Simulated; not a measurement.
# ZrSe3 — ⁹¹Zr NMR of the central transition

Cell: a COD entry, its atoms then relaxed with PBE in this cell.

Space group P2_1/m (No. 11); a = 5.4100, b = 3.7700, c = 9.4500 Å, β = 97.50°.

```
site  Wyckoff  site symmetry       x       y       z
  Zr       2e              m  0.7143  0.2500  0.3423
 Se3       2e              m  0.8894  0.7500  0.1666
 Se5       2e              m  0.4515  0.7500  0.1737
 Se7       2e              m  0.7631  0.7500  0.5551
```

One atom of each set is listed.

Level of theory: DFT, r2SCAN, plane waves and PAW, scalar-relativistic, 500 eV cutoff, Γ-centred 8×12×5 k-points, Fermi–Dirac smearing 0.02 eV.

⁹¹Zr has I = 5/2 and Q = -176.0 mb (Pyykkö 2018); at 14.1 T its Larmor frequency is ν₀ = 56.0 MHz. Only the quadrupole interaction is simulated: positions count from each site's isotropic chemical shift, and J coupling is left out, as are shift anisotropy and dipolar coupling, which fast spinning averages.

Q: Give C_Q, η, the quadrupolar product P_Q = |C_Q|(1 + η²/3)^½, the second-order isotropic shift and the breadth of the pattern (fast magic-angle spinning) for each Zr site.

A: 

| site | first shell | C_Q (MHz) | η | P_Q (MHz) | δ_QIS (ppm) | breadth (kHz) |
| --- | --- | --- | --- | --- | --- | --- |
| Zr | 8 Se at 2.74–2.88 Å | 2.35 | 0.56 | 2.47 | -11.6 | 1.51 |

δ_QIS = −(ν_Q²/30ν₀²)[I(I+1) − 3/4](1 + η²/3) × 10⁶ ppm with ν_Q = 3|C_Q|/[2I(2I−1)]; it falls as 1/B₀² in ppm, and the breadth as 1/B₀ in kHz.

The largest force is 0.4 eV/Å, so the atoms aren't at the calculated equilibrium and relaxing them would move these values. Without spin–orbit coupling (the program notes it for Zr) the gradients can shift by some per cent, and by up to a factor of two, as the program warns. With a gap of 0.5 eV on this mesh, the gradients can still move by some per cent as the k-mesh gets denser.

The run took 4.4 min of wall time (4.4 min of CPU time) and 1.9 GiB at its peak, on 1 thread of Arm Neoverse V2 (aarch64; 8 cores open to the job, memory cap 3.0 GiB, no GPU), a shared host with a load of 1.0 a core.
